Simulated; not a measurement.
## CsHgF₃: rattling a relaxed structure

It comes from a database structure that was distorted and then relaxed.

Method: DFT PBE, scalar-relativistic, plane waves, PAW. Settings: cutoff 420 eV, Γ-centred mesh 6×6×6 on the computed 5-atom cell, Gaussian smearing of 0.02 eV; no spin polarisation.

The cell below (5 atoms, space group Pm-3m (No. 221)) is relaxed within its symmetry.

```
CELL_PARAMETERS angstrom
4.66781 0.00000 0.00000
0.00000 4.66781 0.00000
0.00000 0.00000 4.66781
ATOMIC_POSITIONS crystal
Cs 0.00000 0.00000 0.00000
Hg 0.50000 0.50000 0.50000
F 0.50000 0.50000 0.00000
F 0.50000 0.00000 0.50000
F 0.00000 0.50000 0.50000
```

For the test a repeat of it with 10 atoms (edges 4.67, 4.67, 9.34 Å) was strained at random (σ = 1.5 % a component), the atoms were moved at random (σ = 0.05 Å), and all was relaxed again on a coarse 4×4×2 mesh (in the run’s order of axes) with 0.10 eV smearing, with no symmetry imposed.

Spin–orbit coupling, which can matter for Hg, is left out.

**Question.** Does it come back?

**Answer.** It returns, within 1 meV/atom of the unmoved cell on that mesh and with the same symmetry when read at 0.1 Å (C2/m at 0.01 Å, so small strains and shifts remain). No instability shows in this cell; modes of other wave vectors, which need another repeat, aren't tested.

Wall times, where recorded: PBE single point (10 atoms), 12 s; PBE cell relaxation (2 runs, 5 to 10 atoms), 12 s to 2.4 min each. They ran on one thread of Intel Xeon at 2.7 GHz. Launch command: `dft run input.yaml --threads 1 --pin off --max-ram 2560MiB --backend cpu --events-out ev --progress --plain --runs-dir out`. Each time covers all that its run computed. The hosts were shared with other jobs. The program was a development build.
